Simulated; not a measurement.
Theory: DFT PBE, scalar-relativistic, plane waves, PAW. The screen uses 420 eV, coarse Γ-centred meshes (up to 0.6 Å⁻¹ on the start cell), Gaussian smearing of 0.15 eV, tolerances of 0.08 eV/Å and 0.8 GPa and 16 steps at most, with the symmetry of each start kept. No spin polarisation. Energies are free energies per atom, good to some tens of meV/atom, end volumes are rough, and groups of ends are read at 0.1 Å.

Two unrelaxed guesses for KF:

A.

```yaml
crystal:
  lattice:
    - [3.95860, 0.00000, 0.00000]
    - [-1.97930, 3.42825, 0.00000]
    - [0.00000, 0.00000, 13.14284]
  atoms:
    - { symbol: K, position: [0.33333, 0.66667, 0.25000] }
    - { symbol: K, position: [0.66667, 0.33333, 0.75000] }
    - { symbol: K, position: [0.00000, 0.00000, 0.00000] }
    - { symbol: K, position: [0.00000, 0.00000, 0.50000] }
    - { symbol: F, position: [0.33333, 0.66667, 0.61830] }
    - { symbol: F, position: [0.66667, 0.33333, 0.11830] }
    - { symbol: F, position: [0.33333, 0.66667, 0.88170] }
    - { symbol: F, position: [0.66667, 0.33333, 0.38170] }
```

B.

```yaml
crystal:
  lattice:
    - [4.70878, 0.00000, 0.00000]
    - [-2.35439, 4.07792, 0.00000]
    - [0.00000, 0.00000, 11.93295]
  atoms:
    - { symbol: K, position: [0.33333, 0.66667, 0.25767] }
    - { symbol: K, position: [0.66667, 0.33333, 0.74233] }
    - { symbol: K, position: [0.00000, 0.00000, 0.50000] }
    - { symbol: K, position: [0.00000, 0.00000, 0.00000] }
    - { symbol: F, position: [0.00000, 0.00000, 0.30035] }
    - { symbol: F, position: [0.00000, 0.00000, 0.69965] }
    - { symbol: F, position: [0.00000, 0.00000, 0.78120] }
    - { symbol: F, position: [0.00000, 0.00000, 0.21880] }
```

Question: Does the order of the two change on relaxation?

Answer: As given, A is lower by 5.40 eV/atom. Relaxed, A is lower by 0.31 eV/atom, so the order holds. A goes from P6_3/mmc at 22.3 Å³/atom to P6_3/mmc at 20.1 Å³/atom and gains 0.02 eV/atom. B goes from P-3m1 at 28.6 Å³/atom to P6_3/mmc at 26.3 Å³/atom and gains 5.12 eV/atom. The closest pair in A goes from K–F at 2.76 Å to K–F at 2.70 Å. The closest pair in B goes from F–F at 0.97 Å to K–F at 2.34 Å. At the end: counting F atoms around K (those within 1.25 times the shortest such distance or 1.15 times the sum of covalent radii; a slash parts the counts of unlike sites), A has K 6 and B has K 2/6.

Timing: of two of the runs behind this (PBE cell relaxation; inputs of 8 atoms), the shorter needed 8.1 s of wall time and the longer 24 s, on one thread of Arm Neoverse V2. Launch command: `dft run input.yaml --threads 1 --pin off --max-ram 2560MiB --backend cpu --events-out ev --progress --plain --runs-dir out`. The hosts were shared, and the program was a development build.
